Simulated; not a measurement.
All numbers below come from an electronic-structure code, DFT PBE, scalar-relativistic, plane waves, PAW, and for the lanthanide a 4f-in-core norm-conserving potential. Settings: cutoff 690 eV, Γ-centred meshes spaced at most about 0.3 Å⁻¹ (2π included), Gaussian smearing. No spin polarisation.

These are static total energies at zero pressure.

Two forms of RbHoBr4 were relaxed alike.

A.

```yaml
crystal:
  lattice:
    - [5.37074, 0.00000, 0.00000]
    - [-2.68537, 4.65120, 0.00000]
    - [0.00000, 0.00000, 11.69667]
  atoms:
    - { symbol: Rb, position: [0.00000, 0.00000, 0.00000] }
    - { symbol: Ho, position: [0.00000, 0.00000, 0.50000] }
    - { symbol: Br, position: [0.00000, 0.00000, 0.73593] }
    - { symbol: Br, position: [0.00000, 0.00000, 0.26407] }
    - { symbol: Br, position: [0.33333, 0.66667, 0.50000] }
    - { symbol: Br, position: [0.66667, 0.33333, 0.50000] }
```

B.

```yaml
crystal:
  lattice:
    - [5.25212, 0.00000, 0.00000]
    - [-2.62606, 4.54847, 0.00000]
    - [0.00000, 0.00000, 8.12927]
  atoms:
    - { symbol: Rb, position: [0.00000, 0.00000, 0.00000] }
    - { symbol: Ho, position: [0.00000, 0.00000, 0.50000] }
    - { symbol: Br, position: [0.33333, 0.66667, 0.70295] }
    - { symbol: Br, position: [0.33333, 0.66667, 0.29705] }
    - { symbol: Br, position: [0.66667, 0.33333, 0.70295] }
    - { symbol: Br, position: [0.66667, 0.33333, 0.29705] }
```

Question: Which would you expect to be lower, and how large is the difference?

Answer: A is lower, by 0.55 eV/atom. A has space group P6/mmm (No. 191), 48.7 Å³/atom and a gap of 0.85 eV on its mesh; B has space group P6/mmm (No. 191), 32.4 Å³/atom and a gap of 0.12 eV. Counting Br atoms around Ho and Rb (those within 1.25 times the shortest such distance or 1.15 times the sum of covalent radii, 1.27 where that leaves under three; a plus sign parts nearer from farther groups), A has Rb 2, Ho 2+6 and B has Rb 12, Ho 12. The lower one is the more open, so pressure narrows the difference. In A, Rb is surrounded by 2 Br at 3.09 Å; Ho has 2 Br at 2.76 Å and 6 Br at 3.10 Å; around Br on a site of symmetry 6mm lie 1 Ho at 2.76 Å and 1 Rb at 3.09 Å; 1 more site not described. In B, around Rb lie 12 Br at 3.88 Å and 2 Ho at 4.06 Å; Ho is surrounded by 12 Br at 3.45 Å and 2 Rb at 4.06 Å; Br has 3 Br at 3.03 Å, 1 Br at 3.30 Å, 3 Ho at 3.45 Å and 3 Rb at 3.88 Å. Both come from invented guesses. The lowest form computed isn't among them: it has space group P4/mmm (No. 123), 46.2 Å³/atom and lies 232 meV/atom below the best shown.

Kohn–Sham gaps at this level usually fall short of measured ones. Cells relaxed within their symmetry can be saddle points. Some candidate types were left out of the draw beforehand, so a known form may be missing.

The lanthanide is trivalent by construction, without f bands, f moments or other valences.
